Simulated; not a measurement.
# LaSi$_{2}$Rh$_{2}$ in the program, settings compared

The input file (plane waves):

```yaml
crystal:
  lattice:
    - [0.0, 4.288405, 0.0]
    - [4.288405, 0.0, 0.0]
    - [2.144202, 2.144202, -4.944773]
  atoms:
    - { symbol: La, position: [0.0, 0.0, 0.0] }
    - { symbol: Rh, position: [0.75, 0.25, 0.5] }
    - { symbol: Rh, position: [0.25, 0.75, 0.5] }
    - { symbol: Si, position: [0.375, 0.375, 0.25] }
    - { symbol: Si, position: [0.625, 0.625, 0.75] }
  symmetry: { tolerance: 0.0003 }
kpoints:
  mp_grid: { grid: [5, 5, 5], shift: [0, 0, 0] }
magnetization:
  spin_polarized: false
scf:
  occupations: { method: fermi_dirac }
hamiltonian:
  pseudopotentials: { kind: paw }
  xc: pbe
basis:
  ecutwfc: 420
output:
  forces: true
  stress: true
  eigenvalues: true
```

Run with:

```bash
dft run input.yaml --threads 1 --pin off --max-ram 2560MiB --backend cpu --events-out ev --progress --plain --runs-dir out
```

Origin of the cell: a known structure type with other elements, at an estimated volume, so it need not be a known compound.

The smearing width isn't typed, so it takes its default of 0.1 eV.

Output of this run (shortened):

```
SCF iter   1: F=—  HF=-20332.697006 eV  Δρ=3.40e-3  dr2=1.51e-2
SCF iter   2: F=—  HF=-20332.695612 eV  Δρ=1.74e-3  dr2=6.72e-3
SCF iter   3: F=—  HF=-20332.694143 eV  Δρ=7.30e-4  dr2=4.57e-4
SCF iter   4: F=—  HF=-20332.694059 eV  Δρ=2.33e-4  dr2=1.19e-4
SCF iter   5: F=—  HF=-20332.694037 eV  Δρ=6.99e-5  dr2=4.73e-6
SCF iter   6: F=—  HF=-20332.694015 eV  Δρ=1.39e-5  dr2=2.08e-7
SCF iter   7: F=-20332.694015 eV  HF=-20332.694015 eV  Δρ=3.26e-6  dr2=7.05e-9
SCF 1 converged in 7 iterations: F = -20332.694015 eV  dr2 = 7.05e-9
SCF converged after 7 iterations
Free energy (F): -20332.694015 eV
Harris-Foulkes:  -20332.694015 eV  (|F-HF|=2.23e-9)
Internal energy: -20332.574561 eV  (E = F + TS)
E sigma→0 (E₀):  -20332.634288 eV
Entropy (-TS):   -0.119455 eV (-23.891 meV/atom)
Fermi energy:    14.365022 eV
--- Per-component energies (eV) ---
  E_band       = -375.982239
  E_kinetic    = 1423.458399
  E_local      = -5384.731420  (includes V_loc(G=0)·N_el)
  E_nonlocal   = 854.656096
  E_hartree    = 2072.049582
  E_xc         = -695.864581
  E_vxc        = -801.337823  (∫ρ·V_xc dr)
  E_paw        = -13616.337976  (= ΣΔE_a)
  E_vpaw       = -612.123927  (= ΣTr[D̂ρ^β])
  E_aug_tail   = 0.001741  (compensation charges beyond the density's cutoff)
  E_ewald      = -4985.806403
  E_smearing   = -0.119455  (= −TS)
  Σ components = -20332.694015   (vs F -20332.694015, Δ=0.00e0)
--- Forces (eV/Å), atoms counted from 1 ---
  atom   1  La    -0.000000    -0.000000     0.000000
  atom   2  Rh     0.000000    -0.000000     0.000000
  atom   3  Rh    -0.000000     0.000000    -0.000000
  atom   4  Si    -0.000000    -0.000000    -0.431130
  atom   5  Si     0.000000     0.000000     0.431130
  max |Σ_I F_I| component: 1.11e-16 eV/Å
--- Stress (GPa, compression-positive) ---
       -7.252145       0.000000       0.000000
        0.000000      -7.252145       0.000000
        0.000000       0.000000       1.820085
  P = ⅓ Tr σ = -4.2281 GPa (-42.281 kbar)
```

The same input was run again with these changes:

1. `kpoints.mp_grid.shift` [0, 0, 0] → [0.5, 0.5, 0.5]
2. `hamiltonian.hubbard` default → { sites: [{ species: Rh, l: d, u_eff: 3.0 }], double_counting: fll }
3. `hamiltonian.xc` pbe → r2scan
4. `basis.ecutrho_ratio` default → 6; `magnetization` { spin_polarized: false } → { spin_polarized: true } (starts: flip); typed moments: none

```json
{"run": "base", "end": "converged", "SCF iterations": "7", "P (GPa)": "-4.23", "max force component (eV/Å)": "0.431", "moment (μB)": "–", "ΔE(σ→0) (meV/atom)": "0"}
{"run": "1", "end": "converged", "SCF iterations": "7", "P (GPa)": "-4.23", "max force component (eV/Å)": "0.470", "moment (μB)": "–", "ΔE(σ→0) (meV/atom)": "-0.65"}
{"run": "2", "end": "converged", "SCF iterations": "11", "P (GPa)": "-4.21", "max force component (eV/Å)": "0.465", "moment (μB)": "–", "ΔE(σ→0) (meV/atom)": "–"}
{"run": "3", "end": "converged", "SCF iterations": "9", "P (GPa)": "-6.04", "max force component (eV/Å)": "0.615", "moment (μB)": "–", "ΔE(σ→0) (meV/atom)": "–"}
{"run": "4", "end": "converged", "SCF iterations": "14", "P (GPa)": "-4.23", "max force component (eV/Å)": "0.431", "moment (μB)": "0.00", "ΔE(σ→0) (meV/atom)": "0.01"}
```

Energies are compared only where functional, datasets, charge and starting cell are the same.

Caveats of the base run: no moments, though an odd count or open d shells may carry them; no spin-orbit coupling, though heavy elements are present; the k mesh is coarse if the cell is a metal.

Run 1: the k mesh keeps only part of the crystal's symmetry.
Run 3: the cutoff lies below the datasets' advice.
Run 4: spin is on but no moment was typed.

Time of the base run: 1.7 s on 1 thread of Intel(R) Xeon(R) 6975P-C (Granite Rapids), with other jobs on the host, peak memory 0.44 GiB, from the program's own first density.
